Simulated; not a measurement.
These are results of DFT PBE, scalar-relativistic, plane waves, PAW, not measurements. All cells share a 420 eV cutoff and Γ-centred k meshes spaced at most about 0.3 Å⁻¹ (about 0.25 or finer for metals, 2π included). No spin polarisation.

Temperature and zero-point effects are left out.

Compare these two cells of La2F3, each relaxed at this level.

1.

```cif
data_structure
_symmetry_space_group_name_H-M 'P321'
_symmetry_Int_Tables_number 150
_cell_length_a 4.9328
_cell_length_b 4.9328
_cell_length_c 6.6421
_cell_angle_alpha 90.000
_cell_angle_beta 90.000
_cell_angle_gamma 120.000
_cell_volume 139.97
loop_
_atom_site_label
_atom_site_type_symbol
_atom_site_symmetry_multiplicity
_atom_site_Wyckoff_symbol
_atom_site_fract_x
_atom_site_fract_y
_atom_site_fract_z
_atom_site_occupancy
La1 La 2 d 0.33333 0.66667 0.24252 1
F1 F 3 e 0.33144 0.33144 0.00000 1
```

2.

```cif
data_structure
_symmetry_space_group_name_H-M 'P-3m1'
_symmetry_Int_Tables_number 164
_cell_length_a 3.8247
_cell_length_b 3.8247
_cell_length_c 6.9757
_cell_angle_alpha 90.000
_cell_angle_beta 90.000
_cell_angle_gamma 120.000
_cell_volume 88.37
loop_
_atom_site_label
_atom_site_type_symbol
_atom_site_symmetry_multiplicity
_atom_site_Wyckoff_symbol
_atom_site_fract_x
_atom_site_fract_y
_atom_site_fract_z
_atom_site_occupancy
La1 La 2 d 0.66667 0.33333 0.78676 1
F1 F 2 d 0.66667 0.33333 0.39395 1
F2 F 1 a 0.00000 0.00000 0.00000 1
```

Question: Which would you expect to be lower, and how large is the difference?

Answer: Cell 2 is lower, by 89 meV/atom. Cell 1 has space group P321 (No. 150), 28.0 Å³/atom and no gap on its mesh; cell 2 has the La2O3 (A sesquioxide) type, space group P-3m1 (No. 164), 17.7 Å³/atom and no gap. Counting F atoms around La (those within 1.25 times the shortest such distance or 1.15 times the sum of covalent radii, 1.27 where that leaves under three), cell 1 has La 3 and cell 2 has La 7. The denser one is the lower, and pressure would at first widen the difference. In cell 1, La is surrounded by 3 F at 2.31 Å; F is surrounded by 2 La at 2.31 Å and 6 F at 2.83–2.86 Å. In cell 2, around La lie 7 F at 2.54–2.74 Å; around F on a site of symmetry 3m lie 3 La at 2.54 Å, 3 F at 2.66 Å and 1 La at 2.74 Å; around F on a site of symmetry -3m lie 6 La at 2.66 Å. Both come from invented guesses.

In P321, P-3m1 an odd number of electrons in the primitive cell allows no gap without spin; a larger cell or a magnetic state could open one. A magnetic state wasn't ruled out in cells without spin, among them P321, P-3m1. Cells relaxed within their symmetry can be saddle points.
